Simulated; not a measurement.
Level of theory: DFT PBE, scalar-relativistic, plane waves, PAW. Cutoff 420 eV, Γ-centred 4×4×4 mesh (12-atom cell), Gaussian smearing of 0.02 eV, no spin polarisation.

Formation energies are uncorrected and refer to the elements' standard structures at the same level.

Problem. Suggest a trial structure for a monoclinic semiconductor made of Be, Cd and Te, with a gap near 1.3 eV, a formation energy near −0.40 eV/atom and about 31 Å³ per atom, in a cell of 12 atoms. Its symmetry should be Cc (No. 9).

Solution. BeCd2Te3, space group Cc (No. 9). Around Be lie 4 Te at 2.46–2.52 Å; Cd on its first site has 4 Te at 2.85–2.87 Å; Cd on its second site is surrounded by 4 Te at 2.84–2.86 Å; Te on its first site has 2 Be at 2.49–2.52 Å and 2 Cd at 2.86–2.87 Å; 2 more sites not described.

```xyz
12
Lattice="3.8327 -6.7163 0.0000 3.8327 6.7163 0.0000 -2.4167 0.0000 7.2160" Properties=species:S:1:pos:R:3 pbc="T T T"
Be    1.4087   -5.6960    7.1874
Be    2.6171    5.6960    3.5794
Cd    1.3925   -1.1571    7.2104
Cd    1.4347    3.4610    7.2140
Cd    2.6008    1.1571    3.6024
Cd    2.6430   -3.4610    3.6060
Te   -1.2439   -0.8834    6.1002
Te    2.5529   -3.6486    6.4387
Te    2.8990    1.1352    6.4394
Te    4.1074   -1.1352    2.8314
Te   -0.0355    0.8834    2.4922
Te    3.7613    3.6486    2.8307
```

| Item | Value |
| --- | --- |
| Volume per atom | 30.96 Å³ |
| Density | 5.51 g/cm³ |
| Formation energy | −0.403 eV/atom |
| Gap on the 4×4×4 mesh of the 12-atom cell | 1.27 eV |

The cell was found from a proposed guess, not taken from experiment. Other answers may fit too; this one was computed.

Spin–orbit coupling, which can matter for Te, is left out. Kohn–Sham gaps at this level usually fall short of measured ones. The missing spin–orbit coupling can work the other way here. The reference form of Te is held partly by dispersion forces, which this level lacks. A later test with randomly moved atoms came back to the same energy, though modes that don't fit the test's cell weren't probed.

Of two of the runs behind this (PBE cell relaxation; inputs of 12 atoms), the shorter needed 2.7 min of wall time and the longer 4.1 min, on one thread of Intel Xeon 6975P-C (Granite Rapids). Launch command: `dft run input.yaml --threads 1 --pin off --max-ram 2560MiB --backend cpu --events-out ev --progress --plain --runs-dir out`. The hosts were shared, so the times are rough. The program was a development build.
